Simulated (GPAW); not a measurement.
Crystal: CsRe.

```xyz
2
Lattice="0.0000 3.4223 3.4223 3.4223 0.0000 3.4223 3.4223 3.4223 0.0000" Properties=species:S:1:pos:R:3 pbc="T T T"
Cs    1.7112    1.7112    1.7112
Re    3.4223    3.4223    3.4223
```

The cell was built by a generator and needn't be a form met in nature.

Program: GPAW 26.7.0. Alike in all runs: task band structure; no spin polarisation; cell as given; k mesh 7 × 7 × 7; cutoff (eV) 600; smearing fermi-dirac 0.05 eV.

Problem. Order these runs on this cell by their pressure, lowest first.
A. level r2SCAN; potentials or basis GPAW PAW data sets (gpaw-data 1.2.1), pw
B. level PBEsol; potentials or basis PAW data sets generated in the run's folder for this functional, pw
C. level BLYP; potentials or basis PAW data sets generated in the run's folder for this functional, pw; eigensolver davidson
D. level RPBE; potentials or basis the program's PAW data sets (release 1.2.1) made for this functional, pw

Solution. B (-3.2 GPa), A (-1.5 GPa), D (0.2 GPa), C (2.0 GPa).

Caveats: the PAW data sets were made with another functional, which shifts forces and pressure a little (some runs).

Runs at the PBE level aren't shown here.

Wall times with 2 atoms in the input: RPBE band structure, 1.7 min; PBEsol band structure, 1.7 min; BLYP band structure, 1.9 min; r2SCAN band structure, 5.4 min. They ran on one thread of Arm Neoverse V2. This isn't a like-for-like benchmark. The hosts were shared with other jobs, which can slow a run.
